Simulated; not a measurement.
These are results of DFT PBE, scalar-relativistic, plane waves, PAW, not measurements. All cells share a 420 eV cutoff and Γ-centred k meshes spaced at most about 0.3 Å⁻¹ (about 0.25 or finer for metals, 2π included). Collinear spin in cells that started with moments and kept them past the coarse steps, no spin elsewhere.

These are static total energies at zero pressure.

Compare these two cells of TaBr₅, each relaxed at this level.

A. (site moments Ta 1.3 μB) Space group I4/mmm (No. 139), tetragonal, a = 6.942 Å, c = 6.783 Å. Around Ta lie 8 Br at 2.98 Å and 2 Br at 3.39 Å; Br on a site of symmetry 2/m is surrounded by 2 Br at 2.98 Å, 2 Ta at 2.98 Å and 6 Br at 3.39–3.47 Å; Br on a site of symmetry 4/mmm is surrounded by 8 Br at 2.98 Å and 2 Ta at 3.39 Å.

B. (site moments Ta 2.5 μB) Space group P4/mmm (No. 123), tetragonal, a = 8.144 Å, c = 3.403 Å. Around Ta lie 2 Ta at 3.40 Å and 8 Br at 4.25 Å; Br on a site of symmetry m2m is surrounded by 1 Br at 2.42 Å, 1 Br at 2.86 Å, 2 Br at 3.40 Å, 4 Br at 4.05–4.18 Å and 2 Ta at 4.25 Å; around Br on a site of symmetry 4/mmm lie 4 Br at 2.86 Å and 2 Br at 3.40 Å.

Problem. Which would you expect to be lower, and how large is the difference?

Solution. A is lower, by 0.66 eV/atom. A has space group I4/mmm (No. 139), 27.2 Å³/atom and no gap on its mesh; B has space group P4/mmm (No. 123), 37.6 Å³/atom and no gap. Counting Br atoms around Ta (those within 1.25 times the shortest such distance or 1.15 times the sum of covalent radii, 1.27 where that leaves under three; a plus sign parts nearer from farther groups; the shortest distance is added where it exceeds 1.18 times the sum of covalent radii), A has Ta 8+2 and B has Ta 8 from 4.2 Å. B holds Br–Br pairs (shortest 2.42 Å); in A the shortest Br–Br distance is 2.98 Å. The denser one is the lower, and pressure would at first widen the difference. Even the lower one lies +0.38 eV/atom against the reference forms of the elements (uncorrected), so neither is stable at this level. Both come from invented guesses. A third cell relaxed alike, in P-6m2, lies 0.40 eV/atom below the lower of the two. The part of the Crystallography Open Database at hand lists TaBr5 in space group No. 12, which no cell shown has.

No dispersion correction is applied, so the spacing and binding between layers, chains or molecules are poorly described (P4/mmm), and this can change margins and order among such cells. These runs have no spin–orbit coupling, which can matter for Ta. The magnetic state reached may not be the lowest. Cells relaxed within their symmetry can be saddle points. Some candidate types were left out of the draw beforehand, so a known form may be missing.

Run times: 3 of the runs behind this (PBE cell relaxation; inputs of 6 atoms) took 84 s to 4.1 min of wall time each, on one thread of Intel Xeon Gold 6455B (Sapphire Rapids). Launch command: `dft run input.yaml --threads 1 --pin off --max-ram 2560MiB --backend cpu --events-out ev --progress --plain --runs-dir out`. The hosts were shared with other jobs. The program was a development build.
